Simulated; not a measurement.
# InSe: the cost of one run

Method: DFT, r2SCAN, no spin polarisation, plane waves, PAW.

**1. The cell**

The structure is cubic, space group Fm-3m (No. 225). Conventional cell: a = 5.720 Å, b = 5.720 Å, c = 5.720 Å, α = 90.00°, β = 90.00°, γ = 90.00°. In (site symmetry m-3m) has 6 Se at 2.86 Å as nearest neighbours. Se (site symmetry m-3m) has 6 In at 2.86 Å as nearest neighbours.

Its coordinates follow in the input file.

It is a restart: the density comes from an earlier run on this cell.

**2. Self-consistent run**

input.yaml

```yaml
crystal:
  lattice:
    - [0.0, 2.860188, 2.860188]
    - [2.860188, 0.0, 2.860188]
    - [2.860188, 2.860188, 0.0]
  atoms:
    - { symbol: In, position: [0.0, 0.0, 0.0] }
    - { symbol: Se, position: [0.5, 0.5, 0.5] }
  symmetry: { tolerance: 0.0003 }
kpoints:
  mp_grid: { grid: [10, 10, 10], shift: [0, 0, 0] }
  band_path:
    path:
      - [0.0, 0.0, 0.0]
      - [0.5, 0.0, 0.5]
      - [0.625, 0.25, 0.625]
      - [0.375, 0.375, 0.75]
      - [0.0, 0.0, 0.0]
      - [0.5, 0.5, 0.5]
      - [0.5, 0.25, 0.75]
      - [0.5, 0.0, 0.5]
    npoints: 8
magnetization:
  spin_polarized: false
scf:
  occupations: { method: gaussian, width: 0.0798 }
  lower_state_search: "off"
  max_iter: 200
hamiltonian:
  pseudopotentials: { kind: paw }
  xc: r2scan
basis:
  ecutwfc: 500
  fft_grid_basis: typed
output:
  forces: true
  stress: true
  eigenvalues: true
  bader: true
  populations: true
  elf: true
  write_potential: true
  volumetric_format: npy
  dos:
    e_range: [-12, 8]
    de: 0.05
    projected: { site_lists: { In: [In], Se: [Se] } }
checkpoint:
  read: saved_state
```

Q: Estimate wall time and peak memory on 1 thread of an Arm CPU, shared host.

About 17 s, with a peak of 0.54 GiB.
